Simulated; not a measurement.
# ScBr2: relaxation

input.yaml:

```yaml
crystal:
  lattice:
    - [7.86796242, 0.04868454, -0.15115171]
    - [0.02632154, 4.19567343, -0.01392538]
    - [-0.20348021, -0.03467392, 10.53485279]
  atoms:
    - { symbol: Sc, position: [0.289394, 0.256069, 0.155326] }
    - { symbol: Sc, position: [0.213363, 0.740508, 0.658658] }
    - { symbol: Sc, position: [0.799805, 0.215074, 0.338586] }
    - { symbol: Sc, position: [0.729279, 0.752136, 0.835761] }
    - { symbol: Br, position: [0.91463, 0.240221, 0.630858] }
    - { symbol: Br, position: [0.595656, 0.759144, 0.140875] }
    - { symbol: Br, position: [0.403552, 0.259931, 0.857279] }
    - { symbol: Br, position: [0.097538, 0.753257, 0.364775] }
    - { symbol: Br, position: [0.873943, 0.240361, 0.032385] }
    - { symbol: Br, position: [0.608006, 0.727047, 0.540825] }
    - { symbol: Br, position: [0.384447, 0.288806, 0.457888] }
    - { symbol: Br, position: [0.105522, 0.732086, 0.964598] }
kpoints:
  mp_grid: { grid: [3, 4, 2], shift: [0.0, 0.5, 0.5] }
magnetization:
  spin_polarized: false
scf:
  occupations: { method: fermi_dirac, width: 0.0176 }
  lower_state_search: "off"
hamiltonian:
  pseudopotentials: { kind: paw }
  xc: r2scan
basis:
  ecutwfc: 500
  fft_grid_basis: typed
relax:
  max_steps: 80
output:
  forces: true
  stress: true
  eigenvalues: true
  bader: false
  populations: true
  elf: true
  write_potential: true
  volumetric_format: npy
  dos:
    e_range: [-12, 8]
    de: 0.05
    projected: { site_lists: { Br: [Br], Sc: [Sc] } }
    method: { smearing: { sigma: 0.1, scheme: gaussian } }
  write_density: true
checkpoint:
  read: saved_state
```

Launch command:

```bash
dft run input.yaml --threads 2 --pin off --max-ram 2560MiB --backend cpu --events-out ev --progress --plain --runs-dir out
```

Origin of the cell: a known structure type with other elements, at an estimated volume, so it need not be a known compound.

The saved state is a converged single point of the same cell.

Steps:

```tsv
step	ΔF (meV/atom)	max force component (eV/Å)	SCF iterations	step was
1	0.0	2.623	13	accepted
2	-195.0	1.699	11	accepted
3	-315.4	1.284	11	accepted
4	-408.8	0.832	12	accepted
5	-474.8	0.772	13	accepted
6	-528.8	0.653	13	accepted
7	-581.3	0.528	10	accepted
8	-621.5	0.465	7	accepted
9	-641.9	0.312	7	accepted
10	-656.0	0.165	9	accepted
11	-669.6	0.224	8	accepted
12	-687.3	0.368	9	accepted
13	-713.8	0.542	8	accepted
14	-737.9	0.426	8	accepted
15	-756.7	0.210	8	accepted
16	-775.5	0.258	9	accepted
17	-796.5	0.272	9	accepted
18	-813.5	0.208	8	accepted
19	-827.6	0.180	8	accepted
20	-834.7	0.109	9	accepted
21	-839.8	0.183	11	accepted
22	-838.5	0.308	10	rejected
23	-842.1	0.044	13	accepted
24	-842.6	0.066	11	accepted
25	-843.3	0.031	10	accepted
26	-842.6	0.133	10	rejected
27	-843.4	0.010	10	accepted
28	-843.4	0.032	10	rejected
29	-843.5	0.018	10	accepted
30	-843.5	0.039	10	rejected
31	-843.5	0.003	9	accepted
```

Step 1, with forces in eV/Å:

```xyz
12
Lattice="7.868 0.049 -0.151 0.026 4.196 -0.014 -0.203 -0.035 10.535" Properties=species:S:1:pos:R:3:forces:R:3 pbc="T T T" step=1
Sc    2.252    1.083    1.589   -0.106    0.021   -0.168
Sc    1.564    3.094    6.896    0.129   -0.081   -0.344
Sc    6.230    0.930    3.443   -0.067   -0.144    0.184
Sc    5.588    3.162    8.684    0.271    0.021    0.235
Br    7.074    1.031    6.504    1.502   -0.088    0.646
Br    4.678    3.209    1.383   -1.437    0.045    0.986
Br    3.008    1.081    8.967    1.107   -0.178   -0.849
Br    0.713    3.153    3.818   -1.858    0.298   -0.806
Br    6.876    1.050    0.206   -2.139    0.049    0.416
Br    4.693    3.061    5.595    2.623    1.476    1.613
Br    2.939    1.215    4.762   -2.336   -1.609   -1.232
Br    0.653    3.043   10.136    2.312    0.189   -0.681
```

Step 4, with forces in eV/Å:

```xyz
12
Lattice="7.868 0.049 -0.151 0.026 4.196 -0.014 -0.203 -0.035 10.535" Properties=species:S:1:pos:R:3:forces:R:3 pbc="T T T" step=4
Sc    2.272    1.086    1.560    0.097    0.038   -0.036
Sc    1.622    3.051    6.785    0.247   -0.099   -0.207
Sc    6.157    0.939    3.510   -0.330    0.140    0.114
Sc    5.611    3.164    8.704   -0.151   -0.022   -0.050
Br    7.556    1.032    6.692    0.779    0.002    0.316
Br    4.265    3.233    1.667   -0.562    0.030    0.506
Br    3.358    1.045    8.696    0.603    0.001   -0.523
Br    0.196    3.142    3.607   -0.832   -0.189   -0.300
Br    6.532    1.078    0.139   -0.442    0.046   -0.467
Br    5.003    3.154    5.862    0.322    0.040    0.307
Br    2.668    1.105    4.586   -0.281   -0.047   -0.207
Br    1.029    3.082   10.175    0.550    0.060    0.546
```

Step 7, with forces in eV/Å:

```xyz
12
Lattice="7.868 0.049 -0.151 0.026 4.196 -0.014 -0.203 -0.035 10.535" Properties=species:S:1:pos:R:3:forces:R:3 pbc="T T T" step=7
Sc    2.512    1.110    1.717    0.330    0.000    0.276
Sc    1.910    3.012    6.666    0.470    0.024   -0.058
Sc    5.702    0.992    3.691   -0.507    0.057    0.011
Sc    5.425    3.153    8.543   -0.528   -0.006   -0.142
Br    7.834    0.997    6.858    0.383   -0.055    0.112
Br    4.332    3.244    1.995    0.205   -0.041    0.199
Br    3.398    1.083    8.323   -0.042    0.047   -0.280
Br   -0.219    3.069    3.535   -0.382   -0.045   -0.127
Br    6.364    1.101   -0.310    0.018   -0.002   -0.297
Br    5.135    3.146    5.758   -0.094   -0.020    0.008
Br    2.524    1.072    4.546    0.057   -0.038   -0.016
Br    1.350    3.130   10.662    0.090    0.080    0.314
```

Step 9, with forces in eV/Å:

```xyz
12
Lattice="7.868 0.049 -0.151 0.026 4.196 -0.014 -0.203 -0.035 10.535" Properties=species:S:1:pos:R:3:forces:R:3 pbc="T T T" step=9
Sc    2.645    1.121    1.742    0.248    0.018    0.148
Sc    2.287    3.038    6.641    0.125    0.150    0.176
Sc    5.389    1.017    3.743   -0.115    0.051   -0.285
Sc    5.136    3.157    8.562   -0.313    0.027   -0.104
Br    8.116    0.933    6.818    0.302   -0.067   -0.105
Br    4.419    3.235    1.991    0.039   -0.036   -0.051
Br    3.326    1.090    8.308   -0.084   -0.066    0.092
Br   -0.480    2.976    3.544   -0.025   -0.029    0.089
Br    6.369    1.110   -0.518    0.007   -0.015   -0.073
Br    5.081    3.155    5.862   -0.136    0.003   -0.011
Br    2.608    1.102    4.438    0.020   -0.055    0.077
Br    1.373    3.178   10.852   -0.067    0.018    0.048
```

Step 12, with forces in eV/Å:

```xyz
12
Lattice="7.868 0.049 -0.151 0.026 4.196 -0.014 -0.203 -0.035 10.535" Properties=species:S:1:pos:R:3:forces:R:3 pbc="T T T" step=12
Sc    2.816    1.135    1.642   -0.001   -0.025   -0.344
Sc    2.326    3.018    6.861    0.086   -0.358    0.072
Sc    5.394    0.975    3.463   -0.025   -0.229   -0.057
Sc    4.881    3.169    8.701   -0.005   -0.027    0.368
Br    8.355    0.795    6.550   -0.005    0.183    0.012
Br    4.638    3.253    1.538    0.077    0.026   -0.174
Br    3.060    1.102    8.788   -0.058    0.085    0.211
Br   -0.621    2.864    3.767   -0.169    0.106   -0.028
Br    6.573    1.114   -0.923   -0.047    0.034   -0.224
Br    4.937    3.267    6.100   -0.159    0.091    0.043
Br    2.778    1.215    4.250    0.232    0.087   -0.119
Br    1.130    3.204   11.245    0.075    0.027    0.239
```

Step 15, with forces in eV/Å:

```xyz
12
Lattice="7.868 0.049 -0.151 0.026 4.196 -0.014 -0.203 -0.035 10.535" Properties=species:S:1:pos:R:3:forces:R:3 pbc="T T T" step=15
Sc    2.951    1.170    1.399   -0.063   -0.009   -0.087
Sc    2.346    2.711    6.947    0.151   -0.210   -0.131
Sc    5.400    0.742    3.304   -0.080   -0.151    0.142
Sc    4.719    3.221    8.956    0.043   -0.034    0.011
Br    8.594    0.593    6.384    0.042   -0.125    0.024
Br    4.843    3.300    1.180    0.088    0.074    0.030
Br    2.834    1.179    9.175   -0.083    0.097   -0.016
Br   -0.850    2.706    3.926   -0.096   -0.128   -0.018
Br    6.625    1.182   -1.282   -0.089    0.097   -0.056
Br    4.766    3.543    6.342   -0.066    0.156   -0.012
Br    2.985    1.493    4.030    0.050    0.136    0.017
Br    1.054    3.273   11.622    0.103    0.091    0.097
```

Step 18, with forces in eV/Å:

```xyz
12
Lattice="7.868 0.049 -0.151 0.026 4.196 -0.014 -0.203 -0.035 10.535" Properties=species:S:1:pos:R:3:forces:R:3 pbc="T T T" step=18
Sc    3.017    1.288    1.398    0.015    0.060    0.045
Sc    2.583    2.306    6.708    0.152   -0.137    0.098
Sc    5.196    0.361    3.599   -0.208   -0.179   -0.068
Sc    4.672    3.327    8.926    0.024    0.061    0.037
Br    8.767    0.168    6.366    0.058   -0.138   -0.029
Br    4.923    3.464    1.122    0.074    0.059    0.020
Br    2.751    1.334    9.219   -0.040    0.066   -0.020
Br   -1.016    2.300    3.966   -0.078   -0.157    0.048
Br    6.586    1.334   -1.431   -0.013    0.070   -0.058
Br    4.700    3.952    6.299   -0.032    0.121    0.033
Br    2.987    1.843    4.022    0.045    0.097   -0.129
Br    1.102    3.433   11.791    0.004    0.076    0.022
```

Step 20, with forces in eV/Å:

```xyz
12
Lattice="7.868 0.049 -0.151 0.026 4.196 -0.014 -0.203 -0.035 10.535" Properties=species:S:1:pos:R:3:forces:R:3 pbc="T T T" step=20
Sc    3.042    1.381    1.356    0.046    0.036    0.034
Sc    2.822    2.111    6.663   -0.040   -0.013   -0.061
Sc    4.938    0.071    3.669   -0.107   -0.050    0.042
Sc    4.626    3.426    8.967    0.058    0.066    0.004
Br    8.953   -0.020    6.331    0.027   -0.061   -0.016
Br    4.987    3.561    1.100    0.024   -0.002    0.030
Br    2.688    1.414    9.226   -0.016    0.088   -0.027
Br   -1.212    2.010    4.010   -0.032   -0.033   -0.020
Br    6.560    1.447   -1.498    0.015    0.068    0.053
Br    4.750    4.125    6.376    0.086   -0.109   -0.063
Br    2.997    2.033    3.943   -0.056   -0.012    0.046
Br    1.115    3.552   11.839   -0.004    0.021   -0.021
```

Step 24, with forces in eV/Å:

```xyz
12
Lattice="7.868 0.049 -0.151 0.026 4.196 -0.014 -0.203 -0.035 10.535" Properties=species:S:1:pos:R:3:forces:R:3 pbc="T T T" step=24
Sc    3.091    1.590    1.270   -0.028    0.066    0.006
Sc    3.021    1.906    6.538   -0.042   -0.032    0.000
Sc    4.688   -0.188    3.809    0.046   -0.044   -0.011
Sc    4.612    3.659    9.052    0.033    0.038    0.006
Br    9.127   -0.194    6.337    0.021    0.017    0.016
Br    5.013    3.751    1.170    0.023   -0.030    0.032
Br    2.684    1.637    9.159    0.005   -0.011   -0.043
Br   -1.422    1.786    3.976   -0.008    0.028    0.003
Br    6.547    1.646   -1.416   -0.008   -0.006    0.005
Br    4.953    3.932    6.439   -0.036   -0.002   -0.010
Br    2.790    1.857    3.888    0.010    0.002    0.002
Br    1.163    3.729   11.761   -0.016   -0.026   -0.006
```

Step 31, with forces in eV/Å:

```xyz
12
Lattice="7.868 0.049 -0.151 0.026 4.196 -0.014 -0.203 -0.035 10.535" Properties=species:S:1:pos:R:3:forces:R:3 pbc="T T T" step=31
Sc    3.115    1.755    1.208   -0.002    0.001    0.001
Sc    3.012    1.748    6.476   -0.001   -0.002    0.001
Sc    4.682   -0.349    3.864    0.000   -0.001   -0.001
Sc    4.605    3.819    9.118    0.003    0.001   -0.001
Br    9.128   -0.294    6.306    0.000    0.001    0.001
Br    5.041    3.844    1.222    0.001    0.000   -0.003
Br    2.680    1.734    9.104   -0.002    0.000    0.000
Br   -1.435    1.689    4.034   -0.001    0.000   -0.001
Br    6.534    1.748   -1.386    0.000   -0.001    0.000
Br    4.938    3.833    6.489    0.001    0.000    0.001
Br    2.782    1.757    3.837    0.000    0.001    0.002
Br    1.186    3.829   11.712    0.001   -0.001   -0.001
```

| Quantity | Value |
| --- | --- |
| Free energy lowered by | 843.5 meV/atom |
| Final pressure | -0.40 GPa |
| Relaxation steps listed | 31 |

Caveats: the SCF threshold is looser than advised for a stress; the k mesh is coarse if the cell is a metal.

Time: 24 min on 2 threads of Arm Neoverse V2 (shared host), peak memory 1.4 GiB, from a saved density.
